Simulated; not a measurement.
## Nb started on a Ti site and Nb started on a Ti site, 3.56 Å apart on the ideal sites in rutile TiO2, 72 atoms, charge 0

All numbers come from an electronic-structure code (PAW, plane waves, no spin–orbit coupling) at the single k point (¼, ¼, ¼) without its symmetry partners. The atoms were relaxed with PBEsol in a fixed cell; other functionals are single points on those atoms unless said otherwise. The valence top and gap of the host come from its small cell on a dense mesh, with the band extrema sought between the mesh points, lined up by the mean potential, PBEsol gap 1.87 eV, r²SCAN gap 2.24 eV.

Cell: a = 9.183 Å, b = 9.183 Å, c = 8.817 Å, α = 90.00°, β = 90.00°, γ = 90.00°.

Nearest atoms after relaxation, from the placed atom (for vacancies from the middle of the vacant sites): O at 1.95 Å, O at 1.96 Å, O at 1.96 Å, O at 1.97 Å, O at 1.97 Å, O at 2.03 Å, Ti at 2.97 Å, Ti at 2.98 Å.

Chemical potentials μ are those of reference phases of the elements at zero temperature by the same functional (the usual solids, diamond for C, grey Sn, and the molecules H2, N2, O2, F2, Cl2, Br2 and S8).

```csv
functional,E(defect) − E(host) − Σ nμ + q·E_VBM (eV),monopole (eV),alignment (eV),formation energy at E_F = VBM (eV),moment (μB),"wall time, shared host"
PBEsol,2.90,0.00,0.00,2.90,0 (no spin),36 s on NVIDIA H100 (relaxation)
```

Estimate the formation energy and moment that r²SCAN gives on these atoms.

3.32 eV at E_F = VBM, moment 0 (no spin).

r²SCAN one-electron levels near the gap (the ten most localised at most), from the host's valence top:

```tsv
level (eV)	spin	filling	atoms sharing it	element of the atom with most weight
-0.19	both	2.00	49.9	spread
2.49	both	1.71	31.8	spread
2.53	both	0.27	20.1	Ti
```

The runs had no spin polarisation though PBEsol leaves holes or close levels at the Fermi level; a state of higher spin may be lower.

All elements are taken at their own reference at once; growth conditions shift these energies, within the limits that competing phases set.

One k point and a cell of this size can leave errors of several tenths of an eV in such numbers.
